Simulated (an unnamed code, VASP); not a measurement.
# Ga27PN26 (P_N) in two plane-wave programs

Wanted: the spread between two codes on one cell, functional and k mesh. The cell is taken from a series of runs on this material, whose earlier steps may have relaxed, scaled, displaced or heated it; both programs get it as it stands.

Method: plane waves, with VASP 6.6.1 beside it; r2SCAN, in the unnamed code.

### 1. Set-up

The cell holds 54 atoms: 27 Ga, 26 N and 1 P. Cell: a = 9.542 Å, b = 9.542 Å, c = 9.542 Å, α = 60.0°, β = 60.0°, γ = 60.0°. It derives from GaN (GaN (F-43m)). Nearest the centre at fractional (0.417, 0.417, 0.417): P54 at 0.00 Å, Ga23 at 2.18 Å, Ga17 at 2.18 Å, Ga14 at 2.19 Å, Ga15 at 2.19 Å, N49 at 3.23 Å, N43 at 3.23 Å, N48 at 3.23 Å. The cell carries charge −1.

Structure file:

```
Ga N P
1.0
     0.00000    6.74729    6.74729
     6.74729    0.00000    6.74729
     6.74729    6.74729    0.00000
Ga N P
27 26 1
Direct
  0.99959 0.99960 0.00035
  0.00021 0.00022 0.33310
  0.99966 0.99968 0.66694
  0.00020 0.33239 0.00093
  0.00030 0.33246 0.33318
  0.99892 0.33344 0.66717
  0.99965 0.66621 0.00042
  0.99892 0.66643 0.33418
  0.99901 0.66642 0.66715
  0.33236 0.00022 0.00093
  0.33243 0.00033 0.33318
  0.33343 0.99896 0.66715
  0.33244 0.33247 0.00103
  0.32292 0.32295 0.32368
  0.32277 0.32281 0.69734
  0.33343 0.66643 0.99968
  0.32276 0.69663 0.32354
  0.33340 0.66631 0.66703
  0.66618 0.99969 0.00042
  0.66642 0.99896 0.33417
  0.66640 0.99904 0.66715
  0.66640 0.33345 0.99969
  0.69661 0.32280 0.32355
  0.66628 0.33342 0.66705
  0.66638 0.66641 0.99979
  0.66627 0.66631 0.33416
  0.66627 0.66630 0.66702
  0.08274 0.08277 0.08348
  0.08281 0.08284 0.41761
  0.08308 0.08309 0.75023
  0.08281 0.41689 0.08355
  0.07698 0.41698 0.41772
  0.07687 0.41690 0.75527
  0.08308 0.74948 0.08383
  0.07686 0.75456 0.41763
  0.08308 0.74954 0.75028
  0.41685 0.08284 0.08355
  0.41697 0.07701 0.41771
  0.41688 0.07691 0.75527
  0.41696 0.41699 0.07773
  0.41676 0.41679 0.75533
  0.41685 0.75457 0.07763
  0.41675 0.75462 0.41752
  0.41606 0.74968 0.75039
  0.74947 0.08310 0.08383
  0.75455 0.07690 0.41762
  0.74952 0.08311 0.75028
  0.75454 0.41689 0.07764
  0.75459 0.41678 0.41753
  0.74964 0.41608 0.75041
  0.74951 0.74954 0.08385
  0.74965 0.74968 0.41680
  0.74973 0.74976 0.75049
  0.41634 0.41636 0.41708
```

### 2. The unnamed code: single point, r2SCAN

The unnamed code runs on its PAW soft_1 files.

With cell and atoms fixed, the geometry can't cause a difference; cores, projectors, grids and the points listed under the comparison can.

Contents of input.yaml:

```yaml
crystal:
  checkpoint: "../qm1_M1.relax.run"
  host: checkpoint
total_charge: -1
basis:
  ecutwfc: 500
  xc_grid: 2
hamiltonian:
  xc: r2scan
  pseudopotentials: { kind: paw, paw: { folder: soft_1 } }
kpoints:
  mp_grid: { grid: [2, 2, 2], shift: [0.5, 0.5, 0.5] }
magnetization:
  spin_polarized: true
  initial_magnetization: 1
  spin_locking: { lock_magnetization: hard }
scf:
  occupations: { method: fixed }
  max_iter: 100
output:
  forces: true
  eigenvalues: true
  charged_corrections:
    epsilon: 6.0
    static_epsilon: 10.56
    defect_position: [0.416667, 0.416667, 0.416667]
  eigenstates: { localisation: true }
  populations: true
  efg: {}
  band_densities: [{ bands: [v1, v1] }, { bands: [c1, c1] }]
  write_density: true
  write_potential: true
  volumetric_format: npy
checkpoint:
  read: "../qm1_M1.relax.run"
  write: "../qm1_M1.point.run"
  compress: false
  write_wavefunctions: false
  write_every: 100000
```

Run with:

```
$ dft run input.yaml --threads 4 --pin off --max-ram 7536MiB --backend cpu --events-out ev --progress --plain --runs-dir out
```

Numbers of over 12 decimals in the logs are rounded to 6 here.

The program printed:

```text
Warning: at least one further symmetry operation maps every atom of the structure, as the run holds it, onto an atom to within 2.70e-5 (fractional), and is not used: no operation is sought that the atoms, as the run holds them, miss by more than 2.00e-5, twice crystal.symmetry.tolerance (1.0e-5). The run uses 1 unitary operations. The run imposes no operation that its atoms and lattice do not hold. Figures that only  [...]
Warning: This run holds its total moment fixed (magnetization.spin_locking.lock_magnetization: hard) and mixes its density by anderson or broyden (scf.mixing.algorithm, typed or taken by auto). Slabs with a fixed moment have converged under broyden above another state at the same moment, at the default mixing steps and at smaller ones, and under scf.lower_state_search: standard, light or off a state that such a mixer [...]
crystal.checkpoint: the structure is that of <dir>, a `relax` run, at its step 5: its result, under r2scan at a charge of -1 e; 54 atoms read, 0 with a starting moment; crystal.structure_sha256 for this input is
Engine: dft, aarch64-unknown-linux-gnu
Pseudopotentials: kind: paw
Pseudopotential: Ga, paw, valence charge 13, recommended cutoff 500 eV (meta_gga), soft_1/Ga.paw
Pseudopotential: N, paw, valence charge 5, recommended cutoff 500 eV (meta_gga), soft_1/N.paw
Pseudopotential: P, paw, valence charge 5, recommended cutoff 500 eV (meta_gga), soft_1/P.paw
Functional definition: r2SCAN
  parameter k0 = 0.174
  parameter k1 = 0.065
  parameter a1 = 4.9479
  exchange = r2scan_x(k0 = k0, k1 = k1, a1 = a1)
  correlation = r2scan_c
Crystal: 54 atoms, lattice volume = 614.353 Å³
Basis set: ecut = 500 eV, 15593 PW (Γ), exchange–correlation on 144×144×144 points (8 copies of the dense FFT grid, shifted against one another)
Bands: 298, of which v1, the nominal top of the filled ones, is band 244 counted from 1 (243 counted from 0)
Symmetry: 1 space group operations
Space group: P1 (ITA 1), of the structure as read, at distance tolerance 8.5e-5 Å
Magnetic group: BNS 1.1 (UNI 1), of the structure as read, at distance tolerance 8.5e-5 Å
k-points: 4 of 8 (time reversal used)
Non-local potential: Ga, projectors of the file, l = 0: 2, l = 1: 2, l = 2: 3, l = 3: 1
Non-local potential: N, projectors of the file, l = 0: 2, l = 1: 2, l = 2: 1
Non-local potential: P, projectors of the file, l = 0: 2, l = 1: 2, l = 2: 1
PAW form: soft (Blöchl's): semilocal exchange-correlation on the pseudo side does not see the compensation charge
PAW frozen core: Ga, regenerated for the run's functional (the file was generated under x = pbe(κ = 0.804, μ = 0.219515), c = pbe(β = 0.066725))
PAW frozen core: N, regenerated for the run's functional (the file was generated under x = pbe(κ = 0.804, μ = 0.219515), c = pbe(β = 0.066725))
PAW frozen core: P, regenerated for the run's functional (the file was generated under x = pbe(κ = 0.804, μ = 0.219515), c = pbe(β = 0.066725))
PAW one-centre angular grid: Ga, 590 points (default); XC on 160 Gauss nodes
PAW one-centre angular grid: N, 302 points (default); XC on 160 Gauss nodes
PAW one-centre angular grid: P, 302 points (default); XC on 160 Gauss nodes
Initial density: read from a saved state, or passed on in memory by an earlier SCF of this step, an earlier step, the calling program or the single point that the run made first
Stability of the state it starts from, as read at its close in the collinear treatment: not read, because the mixer in use, unlike msr1, does not test its closes by its own steps (another_mixer); its run was given moments
Starting moments: Σ|m| = 1 μB on 54 of 54 sites; this step starts from the density that it was given
Initial wavefunctions: those read from a saved state, or passed on in memory by an earlier step or the calling program
Functional: x = r2scan, c = r2scan; τ floored in thin density (d = 2e-4 eV/Å³)
[...]
k-point 2 ↑: bands = [... 240 lower, 9.2014, 9.6331, 9.7758, 13.3665, 13.6044, 13.9913, 14.4159, 14.4953, ... 50 higher]
  k-point 3 ↓: bands = [... 240 lower, 9.2325, 9.6579, 9.8023, 13.4805, 13.6786, 14.0866, 14.5032, 14.6010, ... 50 higher]
--- Löwdin populations: 54 sites ---
  site symbol       q [e]    m [muB]
     0     Ga     12.1841     0.0119
     1      N      5.8207     0.0281
     2     Ga     12.1975     0.0195
     3      N      5.8219     0.0304
     4     Ga     12.1847     0.0129
     5      N      5.8156     0.0122
     6     Ga     12.1975     0.0195
     7      N      5.8219     0.0304
     8     Ga     12.1969     0.0183
     9      N      5.8186     0.0178
    10     Ga     12.1773     0.0166
    11      N      5.8188     0.0174
    12     Ga     12.1847     0.0129
    13      N      5.8156     0.0122
    14     Ga     12.1773     0.0166
    15      N      5.8188     0.0174
    16     Ga     12.1773     0.0165
    17      N      5.8158     0.0126
    18     Ga     12.1975     0.0195
    19      N      5.8219     0.0304
    20     Ga     12.1969     0.0183
    21      N      5.8186     0.0178
    22     Ga     12.1774     0.0166
    23      N      5.8188     0.0174
[...]
46     Ga     12.1772     0.0163
    47      N      5.8200     0.0245
    48     Ga     12.1774     0.0165
    49      N      5.8158     0.0126
    50     Ga     12.1772     0.0163
    51      N      5.8200     0.0245
    52     Ga     12.1894     0.0178
    53      N      5.8196     0.0238
  spilling = 0.001767 (of n_electrons = 487.000000)
--- Band densities, each state counted as filled ---
  window                                       electrons  max residual (eV)  cut levels
  bands: [v1, v1]                    1.000000 + 1.000000             1.1e-5           0
  bands: [c1, c1]                    1.000000 + 1.000000             1.0e-4           0
```

The job ended after 2.1 min (4 threads of Arm Neoverse V1, shared host; peak memory 4.8 GiB).

### 3. VASP: single point, r2SCAN

The same cell, functional and mesh now go to VASP, with its own data sets.

Lines of VASP's logs that name or quote its potential files are left out.

Contents of INCAR:

```
SYSTEM = Ga27PN26
PREC = Accurate
ENCUT = 580
EDIFF = 1E-06
NELM = 200
ISMEAR = 0
SIGMA = 0.01
LREAL = Auto
ALGO = Normal
METAGGA = R2SCAN
LASPH = .TRUE.
NELECT = 487
NBANDS = 282
ISPIN = 2
MAGMOM = 0 0 0 0 0 0 0 0 0 0 0 0 0 0 0 0 0 0 0 0 0 0 0 0 0 0 0 0.02 0.02 0.01 0.02 0.01 0.01 0.01 0.01 0.01 0.02 0.01 0.01 0.01 0.01 0.01 0.01 0.02 0.01 0.01 0.01 0.01 0.01 0.02 0.01 0.02 0.02 0
LORBIT = 11
LWAVE = .FALSE.
LCHARG = .FALSE.
ISIF = 2
ISYM = 0
NUPDOWN = 1
GGA_COMPAT = .FALSE.
LMIXTAU = .TRUE.
```

Contents of POSCAR:

```
Ga27PN26
1.0
    0.0000000000      6.7472908298      6.7472908298
    6.7472908298      0.0000000000      6.7472908298
    6.7472908298      6.7472908298      0.0000000000
Ga N P
27 26 1
Direct
    0.9995904695      0.9996006959      0.0003456228
    0.0002136439      0.0002208342      0.3330952664
    0.9996605741      0.9996811352      0.6669434398
    0.0001982676      0.3323857548      0.0009301716
    0.0002990666      0.3324598227      0.3331844321
    0.9989196391      0.3334374948      0.6671670078
    0.9996522133      0.6662089065      0.0004212133
    0.9989238584      0.6664252137      0.3341799508
    0.9990098992      0.6664212661      0.6671468492
    0.3323566350      0.0002232512      0.0009325939
    0.3324332470      0.0003261943      0.3331790828
    0.3334259582      0.9989581153      0.6671514965
    0.3324357416      0.3324668491      0.0010318257
    0.3229210991      0.3229503185      0.3236783316
    0.3227694410      0.3228065531      0.6973431387
    0.3334289335      0.6664287966      0.9996755539
    0.3227633237      0.6966275161      0.3235351670
    0.3333952562      0.6663109229      0.6670336318
    0.6661758078      0.9996851983      0.0004190567
    0.6664153811      0.9989576304      0.3341744913
    0.6663976311      0.9990444336      0.6671458533
    0.6664045342      0.3334488528      0.9996906195
    0.6966064160      0.3227985318      0.3235465030
    0.6662807079      0.3334233799      0.6670494421
    0.6663789304      0.6664112835      0.9997878654
    0.6662740196      0.6663064243      0.3341607205
    0.6662742318      0.6663037972      0.6670227131
    0.0827417786      0.0827708653      0.0834759623
    0.0828136392      0.0828353210      0.4176126567
    0.0830781018      0.0830931245      0.7502304979
    0.0828092507      0.4168868190      0.0835511168
    0.0769810514      0.4169830102      0.4177239835
    0.0768706339      0.4169031529      0.7552741581
    0.0830835985      0.7494839393      0.0838342790
    0.0768637641      0.7545609988      0.4176294851
    0.0830782585      0.7495423358      0.7502813654
    0.4168516692      0.0828412530      0.0835498583
    0.4169718432      0.0770098003      0.4177109752
    0.4168767239      0.0769114989      0.7552726339
    0.4169609806      0.4169864254      0.0777344928
    0.4167628284      0.4167879043      0.7553281959
    0.4168543371      0.7545656289      0.0776344442
    0.4167535175      0.7546159016      0.4175171558
    0.4160587794      0.7496765603      0.7503905778
    0.7494717869      0.0830978132      0.0838324977
    0.7545543891      0.0769027716      0.4176242053
    0.7495209445      0.0831057281      0.7502810989
    0.7545409507      0.4168887371      0.0776432644
    0.7545944765      0.4167825436      0.4175299090
    0.7496416390      0.4160834964      0.7504081819
    0.7495085882      0.7495431552      0.0838474726
    0.7496478651      0.7496776492      0.4168022420
    0.7497267526      0.7497627558      0.7504940871
    0.4163413157      0.4163643562      0.4170812978
```

Contents of KPOINTS:

```
Points of the shifted mesh
8
Reciprocal
 0.2500000000  0.2500000000  0.2500000000 1
 0.2500000000  0.2500000000  0.7500000000 1
 0.2500000000  0.7500000000  0.2500000000 1
 0.2500000000  0.7500000000  0.7500000000 1
 0.7500000000  0.2500000000  0.2500000000 1
 0.7500000000  0.2500000000  0.7500000000 1
 0.7500000000  0.7500000000  0.2500000000 1
 0.7500000000  0.7500000000  0.7500000000 1
```

Potentials, in the order of the species: Ga_d, N and P (PBE family, release 64).

Run with:

```
$ export OMP_NUM_THREADS=3
$ mpirun -np 1 vasp_std
```

The program printed:

```text
[banner, memory and clock lines left out]
running    1 mpi-ranks, on    1 nodes
[...]
Offloading initialized ...    1 GPUs detected
[...]
|                                                                             |
|               ----> ADVICE to this user running VASP <----                  |
|                                                                             |
|     You enforced a specific xc type in the INCAR file but a different       |
|     [... a line on the potential file left out ...]
|     I HOPE YOU KNOW WHAT YOU ARE DOING!                                     |
|                                                                             |

 LDA part: xc-table for (None), standard interpolation
 POSCAR, INCAR and KPOINTS ok, starting setup
[...]
entering main loop
       N       E                     dE             d eps       ncg     rms          rms(c)
DAV:   1     0.978301786694E+04    0.97830E+04   -0.18818E+05  9264   0.354E+03
DAV:   2     0.199749939081E+04   -0.77855E+04   -0.74309E+04  9024   0.103E+03
DAV:   3    -0.316363356907E+03   -0.23139E+04   -0.21832E+04 10608   0.357E+02
DAV:   4    -0.665371759602E+03   -0.34901E+03   -0.33716E+03  9936   0.137E+02
DAV:   5    -0.711816230435E+03   -0.46444E+02   -0.45947E+02 15088   0.490E+01BRMIX: very serious problems
 the old and the new charge density differ
 old charge density:   486.00000 new  487.00000
    0.380E+01
DAV:   6    -0.574844976082E+03    0.13697E+03   -0.15579E+02 13984   0.621E+01    0.126E+01
DAV:   7    -0.579193974625E+03   -0.43490E+01   -0.47330E+01 10248   0.150E+01    0.994E+00
DAV:   8    -0.579481280938E+03   -0.28731E+00   -0.37298E+00 11488   0.169E+01    0.349E+00
DAV:   9    -0.579549161016E+03   -0.67880E-01   -0.13964E+00 10384   0.785E+00    0.143E+00
[...]
DAV:  23    -0.579537994005E+03    0.16112E-05   -0.21824E-07  5376   0.132E-02    0.546E-03
DAV:  24    -0.579537990811E+03    0.31935E-05   -0.12324E-06  5672   0.453E-02    0.243E-03
DAV:  25    -0.579537990971E+03   -0.15972E-06   -0.89890E-07  5552   0.736E-03
   1 F= -.57953799E+03 E0= -.57953799E+03  d E =-.549191E-36  mag=     1.0000
```

From OUTCAR (step 3):

```text
  FREE ENERGIE OF THE ION-ELECTRON SYSTEM (eV)
  ---------------------------------------------------
  free  energy   TOTEN  =      -579.5379909710 eV

  energy  without entropy=     -579.5379909710  energy(sigma->0) =     -579.53799097

 magnetization (x)
# of ion       s       p       d       tot
------------------------------------------
    1        0.005   0.001   0.001   0.007
    2        0.004   0.003   0.001   0.008
    3        0.006   0.001   0.001   0.008
    4        0.004   0.003   0.001   0.008
    5        0.004   0.003   0.001   0.007
    6        0.006   0.002   0.001   0.009
    7        0.006   0.001   0.001   0.008
    8        0.006   0.002   0.001   0.009
    9        0.006   0.002   0.001   0.008
   10        0.004   0.003   0.001   0.008
   11        0.004   0.003   0.001   0.007
   12        0.006   0.002   0.001   0.009
   13        0.004   0.003   0.001   0.007
[...]
--------------------------------------------------
tot          0.347   0.262   0.023   0.632

[... 1 further part left out ...]
```

The cell is charged against a uniform background.

The run ends at a pressure of 9.91 GPa, with forces up to 0.062 eV/Å.

### 4. Side by side

Known differences besides the potentials themselves: VASP starts from the moments at which the unnamed code ended; VASP keeps PBE cores, the unnamed code makes them for the functional; fixed occupations in the unnamed code, narrow Gaussian smearing in VASP; the cutoff is 500 eV in the unnamed code and 580 eV in VASP (PREC = Accurate, projectors in real space). Total energies have different zeros and are not compared.

The two programs side by side:

| quantity | unnamed code | VASP | difference |
| --- | --- | --- | --- |
| total moment, fixed by the input (μB) | 1.00 | 1.00 | 0.00 |

The largest component of a force difference here is 38 meV/Å. The cell carries a charge of -1 e against a uniform background, so its pressure also hangs on how the neutralising background is counted, and in a defect's cell a gap may be the spacing between its levels.

### 5. Results

| Quantity | Value |
| --- | --- |
| difference in total moment, fixed by the input (single point, r2SCAN) | 0 μB |
| r.m.s. force difference (single point, r2SCAN) | 11 meV/Å |

The r.m.s. force difference is 11 meV/Å (single point, r2SCAN), within the 12 meV/Å picked in this series as the mark of a large difference. Such differences can come from data sets, numerical settings and the points named under the comparisons, not from the functional's error against experiment.

[Lines on the potential files, build, host, timing and source positions are cut from VASP's logs without a mark.]

[Logs are printed without paths, hosts, clocks, repeated set-up lines and the standing remarks that a program may print on its own settings, such as how far it seeks lower states.]

[Hosts, paths, dates, database ids (printed as entryN), source tags and the programs' standing remarks are cut or masked in the printed files.]

[VASP runs that did not converge can be left out without a line of their own.]
